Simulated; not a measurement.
What a change of settings does to a run on I

The cell was built from the bcc type and relaxed in the same program, and has space group Im-3m; it needn't be a known or the stable phase.

First run: DFT, r2SCAN, all-electron LAPW, scalar-relativistic.

Command: `dft run input.yaml --threads 1 --pin off --max-ram 2048MiB --backend cpu --events-out ev --progress --plain --runs-dir out` The run took 5.8 s on 1 thread of AMD EPYC 9R14 (Zen 4), with other jobs on the host, peak memory 0.38 GiB.

```yaml
crystal:
  lattice:
    - [-2.077410125, 2.077410125, 2.077410125]
    - [2.077410125, -2.077410125, 2.077410125]
    - [2.077410125, 2.077410125, -2.077410125]
  atoms:
    - { symbol: I, position: [0.0, 0.0, 0.0] }
kpoints:
  mp_grid: { grid: [14, 14, 14] }
  band_path:
    path:
      - [0.0, 0.0, 0.0]
      - [0.5, -0.5, 0.5]
      - [0.0, 0.0, 0.5]
      - [0.0, 0.0, 0.0]
      - [0.25, 0.25, 0.25]
      - [0.5, -0.5, 0.5]
      - [0.25, 0.25, 0.25]
      - [0.0, 0.0, 0.5]
    npoints: 5
scf:
  occupations: { method: fermi_dirac, width: 0.03 }
hamiltonian:
  xc: r2scan
  pseudopotentials: { kind: all_electron, lapw: { basis_error: 0.00025 } }
output:
  forces: true
  stress: true
  eigenvalues: true
```

Result: converged; pressure 0.03 GPa; 7 SCF iterations.

Spin–orbit coupling is left out, though it moves levels of the heavy atoms by tenths of an eV or more.

The input is then changed:

```diff
@@ -7,5 +7,5 @@
     - { symbol: I, position: [0.0, 0.0, 0.0] }
 kpoints:
-  mp_grid: { grid: [14, 14, 14] }
+  mp_grid: { grid: [11, 11, 11] }
   band_path:
     path:
@@ -22,5 +22,5 @@
   occupations: { method: fermi_dirac, width: 0.03 }
 hamiltonian:
-  xc: r2scan
+  xc: lda
   pseudopotentials: { kind: all_electron, lapw: { basis_error: 0.00025 } }
 output:
```

Task: What does the second run give?

Result: It converged; pressure -3.26 GPa; 7 SCF iterations.
